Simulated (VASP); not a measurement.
Here is a VASP 6.6.1 calculation.

The input INCAR:

```
SYSTEM = GeH
PREC = Accurate
ENCUT = 600
EDIFF = 1E-6
ISMEAR = 0
SIGMA = 0.03
LREAL = .False.
LASPH = .True.
NELM = 80
ALGO = Normal
ISIF = 3
LWAVE = .False.
LCHARG = .False.
GGA = PE
IVDW = 12
IBRION = 2
NSW = 90
EDIFFG = -0.01
LATTICE_CONSTRAINTS = .TRUE. .TRUE. .FALSE.
KPAR = 4
```

The input KPOINTS:

```
regular mesh
0
Gamma
  9 9 1
  0 0 0
```

POSCAR

```
GeH
1.0
    3.9192000000      0.0000000000      0.0000000000
   -1.9596000000      3.3941267600      0.0000000000
    0.0000000000      0.0000000000     21.8200000000
Ge H
2 2
Direct
    0.3333333300      0.6666666700      0.5183318100
    0.6666666700      0.3333333300      0.4816681900
    0.3333333300      0.6666666700      0.5875343700
    0.6666666700      0.3333333300      0.4124656300
```

Potentials or basis: VASP PAW PBE potentials, release 64 (Ge_d, H).

Command:

```sh
$ cat potpaw_PBE.64/Ge_d/POTCAR potpaw_PBE.64/H/POTCAR > POTCAR
$ mpirun -np 4 vasp_std > vasp.out
```

Task: Estimate the space group after relaxing (to 0.05 Å).

Result: P-3m1 (No. 164).

Task: What does it give for the relaxed volume?

Result: 77.15 Å³/atom.

Forces on the atoms (eV/Å):
```
Ge   0.000  0.000 -0.007
Ge   0.000  0.000  0.007
H    0.000  0.000  0.006
H    0.000  0.000 -0.006
```

Cost: the PBE+D3(BJ) cell relaxation behind this (4 atoms in its input) needed 1.9 min of wall time on 4 MPI ranks of Intel Xeon 6975P-C (Granite Rapids). The host was shared, so the time is rough.
